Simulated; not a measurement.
# In2Te3: the cost of one run

Code: an electronic-structure code. PAW datasets, plane waves, zero pressure. Simulation only: spin-unpolarised, and no claim that this is the phase found in nature.

## Step 1: Starting point

Space group R-3m (No. 166), trigonal; a = 4.339 Å, c = 32.037 Å in the conventional setting, 34.83 Å³ an atom. Around In lie 6 Te at 3.03–3.21 Å; around Te lie 3 In at 3.03 Å; around Te lie 6 In at 3.21 Å.

As a file:

```
In Te
1.0
     2.16957    1.25260   10.67914
    -2.16957    1.25260   10.67914
     0.00000   -2.50520   10.67914
In Te
2 3
Direct
  0.60420 0.60420 0.60420
  0.39580 0.39580 0.39580
  0.78255 0.78255 0.78255
  0.21745 0.21745 0.21745
  0.00000 0.00000 0.00000
```

## Step 2: PBE-D3(BJ): cell and atoms

Input file input.yaml:

```yaml
crystal:
  lattice:
    - [2.16956592, 1.25259947, 10.67913745]
    - [-2.16956592, 1.25259947, 10.67913745]
    - [0.0, -2.50519894, 10.67913745]
  atoms:
    - { symbol: In, position: [0.60420277, 0.60420277, 0.60420277] }
    - { symbol: In, position: [0.39579723, 0.39579723, 0.39579723] }
    - { symbol: Te, position: [0.78254621, 0.78254621, 0.78254621] }
    - { symbol: Te, position: [0.21745379, 0.21745379, 0.21745379] }
    - { symbol: Te, position: [0.0, 0.0, 0.0] }
kpoints:
  mp_grid: { grid: [6, 6, 6] }
hamiltonian:
  xc: pbe
  dispersion: d3bj
scf:
  occupations: { method: fermi_dirac, width: 0.02 }
relax:
  f_tol: 0.005
  cell: {}
```

Launch:

```bash
> dft run input.yaml --threads 2 --pin off --max-ram 29491MiB --backend cpu --events-out ev --progress --plain --runs-dir out
```

Q: Estimate wall time and peak memory on 2 threads of AMD EPYC 7R13 (Zen 3), shared host.

About 30 s, with a peak of 0.69 GiB.
